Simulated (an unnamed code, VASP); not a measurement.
# Zr3Ti3Sn2O16 (random fluorite-type (Ti, Sn, Zr)O solid solution) in two plane-wave programs

Aim: how closely do two programs agree when they are given the same cell, functional and k mesh? Of the first pair: The structure shown is the start of the unnamed-code relaxation below; VASP solves that cell, so the two are compared at the walk's first step.

Calculated with the unnamed code; plane waves, with VASP 6.6.1 beside it; r2SCAN.

**1. Set-up**

The cell holds 96 atoms: 12 Zr, 64 O, 12 Ti and 8 Sn. Its edges and angles: a = 9.966 Å, b = 9.966 Å, c = 9.966 Å, α = 90.0°, β = 90.0°, γ = 90.0°. As first built, before any earlier steps moved the atoms or strained the cell (in the runner's words): fluorite-type lattice (a = 4.983 A, the mean of the end members), 2 x 2 x 2 cells, metal sites filled at random with 12 Ti, 8 Sn, 12 Zr; every coordinate displaced by a Gaussian of 0.05 A.

**2. The unnamed code: relaxation, r2SCAN**

The unnamed code runs on its default PAW (the set named soft_2) files.

The two programs are compared at the cell with which this relaxation starts, whose forces are those of its first step.

The input, input.yaml:

```yaml
crystal:
  lattice:
    - [9.966, 0.0, 0.0]
    - [0.0, 9.966, 0.0]
    - [0.0, 0.0, 9.966]
  atoms:
    - { symbol: Zr, position: [0.99996, 0.00238, 0.00328] }
    - { symbol: O, position: [0.12057, 0.11823, 0.11943] }
    - { symbol: O, position: [0.36837, 0.37677, 0.37143] }
    - { symbol: Ti, position: [0.9983, 0.2518, 0.24721] }
    - { symbol: O, position: [0.12329, 0.37012, 0.3686] }
    - { symbol: O, position: [0.37876, 0.12127, 0.12317] }
    - { symbol: Zr, position: [0.24426, 0.00261, 0.24186] }
    - { symbol: O, position: [0.37699, 0.11778, 0.37583] }
    - { symbol: O, position: [0.12418, 0.38137, 0.13028] }
    - { symbol: Sn, position: [0.24483, 0.2493, 0.99817] }
    - { symbol: O, position: [0.38087, 0.3739, 0.12713] }
    - { symbol: O, position: [0.12016, 0.13123, 0.37415] }
    - { symbol: Zr, position: [0.00808, 0.00134, 0.49779] }
    - { symbol: O, position: [0.12837, 0.12334, 0.62779] }
    - { symbol: O, position: [0.37498, 0.36733, 0.87575] }
    - { symbol: Ti, position: [0.99904, 0.2478, 0.74373] }
    - { symbol: O, position: [0.12035, 0.3741, 0.87011] }
    - { symbol: O, position: [0.38055, 0.12374, 0.62445] }
    - { symbol: Ti, position: [0.25559, 0.00336, 0.74598] }
    - { symbol: O, position: [0.37758, 0.12845, 0.87353] }
    - { symbol: O, position: [0.12658, 0.38317, 0.62458] }
    - { symbol: Zr, position: [0.24744, 0.25056, 0.50453] }
    - { symbol: O, position: [0.37344, 0.37967, 0.62089] }
    - { symbol: O, position: [0.12866, 0.12101, 0.87794] }
    - { symbol: Ti, position: [0.99631, 0.49989, 0.99621] }
    - { symbol: O, position: [0.12301, 0.62532, 0.12758] }
    - { symbol: O, position: [0.38248, 0.87429, 0.37157] }
    - { symbol: Sn, position: [0.00521, 0.75053, 0.24521] }
    - { symbol: O, position: [0.12113, 0.86969, 0.3666] }
    - { symbol: O, position: [0.37536, 0.61992, 0.12639] }
[... 60 atom lines left out ...]
    - { symbol: Ti, position: [0.75423, 0.49473, 0.74516] }
    - { symbol: O, position: [0.87174, 0.62765, 0.87836] }
    - { symbol: O, position: [0.63137, 0.87335, 0.62897] }
    - { symbol: Sn, position: [0.74938, 0.74643, 0.50747] }
    - { symbol: O, position: [0.87764, 0.87564, 0.62187] }
    - { symbol: O, position: [0.62269, 0.61694, 0.88534] }
kpoints:
  mp_grid: { grid: [1, 1, 1] }
hamiltonian:
  xc: r2scan
scf:
  occupations: { method: fermi_dirac, width: 0.025 }
output:
  forces: true
relax:
  f_tol: 0.05
  max_steps: 200
```

The run is started by

```sh
> dft run input.yaml --threads 4 --pin off --max-ram 8192MiB --backend cpu --events-out ev --progress --plain --runs-dir out
```

Numbers of over 12 decimals in the logs are rounded to 6 here.

The log of the run:

```text
Engine: dft, aarch64-unknown-linux-gnu
Pseudopotentials: kind: paw
Pseudopotential: Zr, paw, valence charge 12, recommended cutoff 500 eV (meta_gga), Zr.paw
Pseudopotential: O, paw, valence charge 6, recommended cutoff 500 eV (meta_gga), O.paw
Pseudopotential: Ti, paw, valence charge 12, recommended cutoff 500 eV (meta_gga), Ti.paw
Pseudopotential: Sn, paw, valence charge 14, recommended cutoff 500 eV (meta_gga), Sn.paw
Functional definition: r2SCAN
  parameter k0 = 0.174
  parameter k1 = 0.065
  parameter a1 = 4.9479
  exchange = r2scan_x(k0 = k0, k1 = k1, a1 = a1)
  correlation = r2scan_c
Crystal: 96 atoms, lattice volume = 989.835 Å³
Basis set: ecut = 500 eV, 25269 PW (Γ), exchange–correlation on 300×300×300 points (64 copies of the dense FFT grid, shifted against one another)
Bands: 488, of which v1, the nominal top of the filled ones, is band 392 counted from 1 (391 counted from 0)
Symmetry: 1 space group operations
Space group: P1 (ITA 1), of the structure as read, at distance tolerance 1.0e-4 Å
k-points: 1
Non-local potential: Zr, projectors of the file, l = 0: 3, l = 1: 2, l = 2: 2, l = 3: 2
Non-local potential: O, projectors of the file, l = 0: 2, l = 1: 2, l = 2: 1
Non-local potential: Ti, projectors of the file, l = 0: 3, l = 1: 2, l = 2: 3, l = 3: 1
Non-local potential: Sn, projectors of the file, l = 0: 2, l = 1: 2, l = 2: 2, l = 3: 2
PAW form: soft (Blöchl's): semilocal exchange-correlation on the pseudo side does not see the compensation charge
PAW frozen core: Zr, regenerated for the run's functional (the file was generated under x = pbe(κ = 0.804, μ = 0.219515), c = pbe(β = 0.066725))
PAW frozen core: O, regenerated for the run's functional (the file was generated under x = pbe(κ = 0.804, μ = 0.219515), c = pbe(β = 0.066725))
PAW frozen core: Ti, regenerated for the run's functional (the file was generated under x = pbe(κ = 0.804, μ = 0.219515), c = pbe(β = 0.066725))
PAW frozen core: Sn, regenerated for the run's functional (the file was generated under x = pbe(κ = 0.804, μ = 0.219515), c = pbe(β = 0.066725))
PAW one-centre angular grid: Zr, 590 points (default); XC on 160 Gauss nodes
PAW one-centre angular grid: O, 302 points (default); XC on 160 Gauss nodes
PAW one-centre angular grid: Ti, 590 points (default); XC on 160 Gauss nodes
PAW one-centre angular grid: Sn, 590 points (default); XC on 249 of its mesh's 2787 points in the sphere
Initial density: superposition of atomic densities (neutral atoms: chi_scale 0, normalization atom), corrected by the library's trained network
Initial wavefunctions: pseudopotential atomic-orbital guess
Functional: x = r2scan, c = r2scan; τ floored in thin density (d = 2e-4 eV/Å³)
SCF iter   1: F=—  HF=-165190.849210 eV  |F-HF|=—  |Δ(HF+E_count)|=         —  Δρ=2.75e-2  dr2=9.77e0  dr2_τ=6.77e0  ethr=1.77e-3  ⟨swp⟩=6.0  Hψ=1832  notcnv=0  defer=66
preconditioner: auto → Resta (q_TF=auto, 2.624 Å⁻¹)  ε∞=5.1  [insulator: Δε(μ)=1.830 eV  Ē_g=15.111 eV  σ=0.025 eV  W_gap=1.00  n_scr=304 (ndim 8)  ℏωp=30.4 eV  f_vac=0.027  D(μ)=0.00/eV (n_scr^D=0)  ε∞_Penn≈5.1]
SCF iter   2: F=—  HF=-165192.386317 eV  |F-HF|=—  |Δ(HF+E_count)|=    1.54e0  Δρ=1.49e-2  dr2=1.80e0  dr2_τ=5.02e-1  ethr=1.25e-3  ⟨swp⟩=3.0  Hψ=934  notcnv=0  defer=88
SCF iter   3: F=—  HF=-165192.198322 eV  |F-HF|=—  |Δ(HF+E_count)|=   1.88e-1  Δρ=5.42e-3  dr2=2.17e-1  dr2_τ=1.69e-2  ethr=2.29e-4  ⟨swp⟩=4.0  Hψ=601  notcnv=0  defer=54
automatic band count: iteration 3 solves 454 bands in place of 488: the levels show a gap, and the empty bands left out lie too high to hold charge; the band table lists the bands solved (type scf.n_extra_bands for more)
SCF iter   4: F=—  HF=-165192.185673 eV  |F-HF|=—  |Δ(HF+E_count)|=   1.26e-2  Δρ=2.44e-3  dr2=4.69e-2  dr2_τ=6.69e-3  ethr=2.77e-5  ⟨swp⟩=4.0  Hψ=610  notcnv=0  defer=54
SCF iter   5: F=—  HF=-165192.178608 eV  |F-HF|=—  |Δ(HF+E_count)|=   7.07e-3  Δρ=7.30e-4  dr2=4.94e-3  dr2_τ=5.52e-4  ethr=5.98e-6  ⟨swp⟩=2.0  Hψ=827  notcnv=0  defer=54
SCF iter   6: F=—  HF=-165192.178289 eV  |F-HF|=—  |Δ(HF+E_count)|=   3.19e-4  Δρ=2.44e-4  dr2=5.42e-4  dr2_τ=6.94e-5  ethr=6.30e-7  ⟨swp⟩=3.0  Hψ=768  notcnv=0  defer=54
SCF iter   7: F=—  HF=-165192.178357 eV  |F-HF|=—  |Δ(HF+E_count)|=   6.86e-5  Δρ=1.19e-4  dr2=1.62e-4  dr2_τ=1.15e-5  ethr=6.92e-8  ⟨swp⟩=3.0  Hψ=913  notcnv=0  defer=54
SCF iter   8: F=-165192.178348 eV  HF=-165192.178353 eV  |F-HF|=4.48e-6  |Δ(HF+E_count)|=   4.45e-6  Δρ=3.61e-5  dr2=1.28e-5  dr2_τ=1.52e-6  ethr=7.97e-9  ⟨swp⟩=2.0  Hψ=1613  notcnv=0
SCF 1 converged in 8 iterations: F = -165192.178348 eV  dr2 = 1.28e-5
  greatest PAW one-centre occupation: 0.999 electrons in one spin orbital (limit 2), on the Ti atom at site 30 (counted from 0), in its partial waves of l = 0
[...]
atom  84  O      0.00030594     0.01551662    -0.00717429
  atom  85  Ti    -0.02548697     0.00197922     0.01887971
  atom  86  O      0.01839233    -0.02250232    -0.00131493
  atom  87  O     -0.00383621    -0.00070240    -0.00128766
  atom  88  Sn     0.01625361     0.01344803     0.00986303
  atom  89  O     -0.00459822     0.02954415    -0.00143496
  atom  90  O     -0.01669406    -0.01180143    -0.01653832
  atom  91  Ti    -0.04879876    -0.01207840     0.01843449
  atom  92  O     -0.01328370    -0.00251184    -0.00130590
  atom  93  O      0.01964815    -0.00184004     0.00034306
  atom  94  Sn     0.01404359     0.01982459     0.03222387
  atom  95  O     -0.00507183     0.00378061    -0.01070502
  atom  96  O      0.00858967    -0.00979165    -0.01808234
  max |Σ_I F_I| component: 8.11e-5 eV/Å
--- Relaxed structure (22 steps of the walk, 18 accepted, 0 SCFs on fresh bases) ---
  F+E_penalty+E_count = -165212.21559139 eV   max|allowed force component| = 4.933e-2 eV/Å
  atoms:
    - { symbol: Zr, position: [0.999545, 0.000566904, -0.00144952] }
    - { symbol: O, position: [0.116012, 0.159660, 0.143243] }
    - { symbol: O, position: [0.334160, 0.419026, 0.397310] }
    - { symbol: Ti, position: [0.984401, 0.259725, 0.238296] }
    - { symbol: O, position: [0.085067, 0.325318, 0.383242] }
    - { symbol: O, position: [0.378852, 0.104219, 0.109514] }
    - { symbol: Zr, position: [0.251901, 0.00186023, 0.248605] }
    - { symbol: O, position: [0.390655, 0.164278, 0.369512] }
    - { symbol: O, position: [0.095305, 0.417775, 0.133248] }
    - { symbol: Sn, position: [0.253343, 0.239533, 1.004590] }
    - { symbol: O, position: [0.334404, 0.345268, 0.156518] }
    - { symbol: O, position: [0.153682, 0.087847, 0.400121] }
    - { symbol: Zr, position: [0.00526233, 0.00182642, 0.505831] }
    - { symbol: O, position: [0.093807, 0.149237, 0.647233] }
    - { symbol: O, position: [0.416249, 0.412775, 0.881391] }
    - { symbol: Ti, position: [1.010346, 0.274008, 0.767616] }
    - { symbol: O, position: [0.154509, 0.354759, 0.874259] }
    - { symbol: O, position: [0.333079, 0.082829, 0.612766] }
    - { symbol: Ti, position: [0.223501, 0.00598923, 0.745621] }
    - { symbol: O, position: [0.385797, 0.167599, 0.862293] }
    - { symbol: O, position: [0.135711, 0.396301, 0.627470] }
    - { symbol: Zr, position: [0.240510, 0.249510, 0.503995] }
    - { symbol: O, position: [0.389241, 0.334573, 0.635943] }
    - { symbol: O, position: [0.140737, 0.104853, 0.888911] }
    - { symbol: Ti, position: [1.005246, 0.522028, 0.999111] }
    - { symbol: O, position: [0.132653, 0.658539, 0.123704] }
    - { symbol: O, position: [0.401925, 0.911921, 0.350042] }
    - { symbol: Sn, position: [-0.00663834, 0.727448, 0.259681] }
    - { symbol: O, position: [0.129455, 0.842904, 0.365918] }
    - { symbol: O, position: [0.375890, 0.589727, 0.112611] }
    - { symbol: Ti, position: [0.243514, 0.508925, 0.234569] }
    - { symbol: O, position: [0.328602, 0.666223, 0.348339] }
    - { symbol: O, position: [0.146227, 0.909648, 0.103403] }
    - { symbol: Zr, position: [0.242626, 0.758288, 0.981229] }
    - { symbol: O, position: [0.388196, 0.845337, 0.099361] }
    - { symbol: O, position: [0.102552, 0.578074, 0.358660] }
    - { symbol: Zr, position: [-0.00782343, 0.482317, 0.499919] }
[...]
- { symbol: Ti, position: [1.011704, 0.727783, 0.743835] }
[...]
- { symbol: Zr, position: [0.273147, 0.495727, 0.748265] }
[...]
- { symbol: Ti, position: [0.244028, 0.750450, 0.492547] }
[...]
- { symbol: Sn, position: [0.490520, 0.985305, -0.016778] }
[...]
- { symbol: Ti, position: [0.487772, 0.253232, 0.233974] }
[...]
- { symbol: Zr, position: [0.752339, 0.996659, 0.253026] }
[...]
- { symbol: Sn, position: [0.746668, 0.237896, 0.00285949] }
[...]
- { symbol: Sn, position: [0.486031, 1.011675, 0.504839] }
[...]
- { symbol: Ti, position: [0.510579, 0.262384, 0.767696] }
[...]
- { symbol: Zr, position: [0.742737, 1.004562, 0.749891] }
[...]
- { symbol: Zr, position: [0.743639, 0.241386, 0.500025] }
[...]
- { symbol: Ti, position: [0.512978, 0.524717, 0.993024] }
[...]
- { symbol: Zr, position: [0.491255, 0.744999, 0.248923] }
[...]
- { symbol: Zr, position: [0.729963, 0.494984, 0.248058] }
[...]
- { symbol: Sn, position: [0.752186, 0.760078, 0.997284] }
[...]
- { symbol: Ti, position: [0.491942, 0.467335, 0.489231] }
    - { symbol: O, position: [0.670935, 0.646661, 0.640359] }
    - { symbol: O, position: [0.839550, 0.921295, 0.902697] }
    - { symbol: Sn, position: [0.508884, 0.739410, 0.718437] }
    - { symbol: O, position: [0.605652, 0.847273, 0.858248] }
    - { symbol: O, position: [0.908729, 0.580606, 0.664442] }
    - { symbol: Ti, position: [0.755352, 0.489537, 0.740752] }
    - { symbol: O, position: [0.912735, 0.678375, 0.902166] }
    - { symbol: O, position: [0.624555, 0.896099, 0.607474] }
    - { symbol: Sn, position: [0.756997, 0.767989, 0.505167] }
    - { symbol: O, position: [0.886132, 0.840013, 0.653088] }
    - { symbol: O, position: [0.657514, 0.588460, 0.881750] }
```

The job ended after 14 min (4 threads of Arm Neoverse V1, shared host; peak memory 3.1 GiB).

**3. VASP: single point, r2SCAN, start cell, pair 1**

The same cell, functional, mesh and smearing now go to VASP, with its own data sets.

Lines of VASP's logs that name or quote its potential files are left out.

The input, INCAR:

```
SYSTEM = Zr3Ti3Sn2O16
PREC = Accurate
ENCUT = 580
EDIFF = 1E-06
NELM = 120
ISMEAR = -1
SIGMA = 0.025
LREAL = Auto
ALGO = Normal
METAGGA = R2SCAN
LASPH = .TRUE.
NBANDS = 459
LORBIT = 11
LWAVE = .FALSE.
LCHARG = .FALSE.
ISIF = 2
GGA_COMPAT = .FALSE.
EFERMI = MIDGAP
LMIXTAU = .TRUE.
```

The input, POSCAR:

```
Zr3Ti3Sn2O16
1.0
    9.9660000000      0.0000000000      0.0000000000
    0.0000000000      9.9660000000      0.0000000000
    0.0000000000      0.0000000000      9.9660000000
Zr O Ti Sn
12 64 12 8
Direct
    0.9999598635      0.0023780855      0.0032811559
    0.2442604857      0.0026088702      0.2418623319
    0.0080774634      0.0013445715      0.4977924945
    0.2474413004      0.2505619105      0.5045253863
    0.2494982942      0.7541340558      0.9982038932
    0.0088601244      0.5067830624      0.4959963877
    0.2521473008      0.4936484046      0.7495183624
    0.7514449127      0.9953140678      0.2499899659
    0.7388621312      0.9997090106      0.7430764600
    0.7467389123      0.2482038932      0.5010034116
    0.4973610275      0.7503010235      0.2504615693
    0.7505418423      0.5019867550      0.2539434076
    0.1205699378      0.1182319888      0.1194260486
    0.3683724664      0.3767710215      0.3714328718
    0.1232891832      0.3701184026      0.3686032511
    0.3787577764      0.1212723259      0.1231687738
    0.3769917720      0.1177804535      0.3758278146
    0.1241822195      0.3813666466      0.1302829621
    0.3808749749      0.3739012643      0.1271322496
    0.1201585390      0.1312261690      0.3741521172
    0.1283664459      0.1233393538      0.6277945013
    0.3749849488      0.3673289183      0.8757475416
    0.1203491872      0.3741019466      0.8701083685
    0.3805538832      0.1237407184      0.6244531407
    0.3775837849      0.1284467188      0.8735300020
    0.1265803733      0.3831727875      0.6245835842
    0.3734396950      0.3796708810      0.6208910295
    0.1286574353      0.1210114389      0.8779450130
    0.1230082280      0.6253160747      0.1275837849
    0.3824804335      0.8742925948      0.3715733494
[... 60 atom lines left out ...]
    0.4995484648      0.9976720851      0.0052378085
    0.7427955047      0.2512542645      0.0010435481
    0.4904174192      0.9954144090      0.5029700983
    0.7441099739      0.7421131848      0.9920028096
    0.5112181417      0.7550371262      0.7505318081
    0.7493778848      0.7464278547      0.5074653823
```

The input, KPOINTS:

```
Automatic mesh
0
Gamma
1 1 1
0 0 0
```

The projector-augmented-wave data sets are Zr_sv, O, Ti_sv and Sn_d (PBE family, release 64).

The run is started by

```sh
> export OMP_NUM_THREADS=3
> mpirun -np 1 vasp_gam
```

The log of the run:

```text
[banner, memory and clock lines left out]
running    1 mpi-ranks, on    1 nodes
[...]
Offloading initialized ...    1 GPUs detected
[...]
|                                                                             |
|               ----> ADVICE to this user running VASP <----                  |
|                                                                             |
|     You enforced a specific xc type in the INCAR file but a different       |
|     [... a line on the potential file left out ...]
|     I HOPE YOU KNOW WHAT YOU ARE DOING!                                     |
|                                                                             |

 LDA part: xc-table for (None), standard interpolation
 POSCAR, INCAR and KPOINTS ok, starting setup
[...]
entering main loop
       N       E                     dE             d eps       ncg     rms          rms(c)
DAV:   1     0.214796941812E+05    0.21480E+05   -0.39117E+05   918   0.273E+03
DAV:   2     0.429061706239E+04   -0.17189E+05   -0.16644E+05   950   0.879E+02
DAV:   3    -0.636753195196E+03   -0.49274E+04   -0.44295E+04  1057   0.384E+02
DAV:   4    -0.167322712216E+04   -0.10365E+04   -0.10109E+04  1177   0.161E+02
[...]
DAV:  19    -0.127825081921E+04    0.17513E-06   -0.13861E-05  1108   0.884E-03    0.382E-03
DAV:  20    -0.127825082116E+04   -0.19503E-05   -0.22914E-06   660   0.367E-03    0.217E-03
DAV:  21    -0.127825082124E+04   -0.84598E-07   -0.55681E-07   540   0.235E-03
   1 F= -.12782508E+04 E0= -.12782508E+04  d E =-.650278E-11
```

From OUTCAR (step 3):

```text
  FREE ENERGIE OF THE ION-ELECTRON SYSTEM (eV)
  ---------------------------------------------------
  free  energy   TOTEN  =     -1278.2508212448 eV

  energy  without entropy=    -1278.2508212448  energy(sigma->0) =    -1278.25082124
```

The run ends at a pressure of 4.53 GPa, with forces up to 3.9 eV/Å.

(Continued in part 2 of 2.)

[Lines on the potential files, build, host, timing and source positions are cut from VASP's logs without a mark.]

[Logs are printed without paths, hosts, clocks, repeated set-up lines and the standing remarks that a program may print on its own settings, such as how far it seeks lower states.]

[Hosts, paths, dates, database ids (printed as entryN), source tags and the programs' standing remarks are cut or masked in the printed files.]

[VASP runs that did not converge can be left out without a line of their own.]
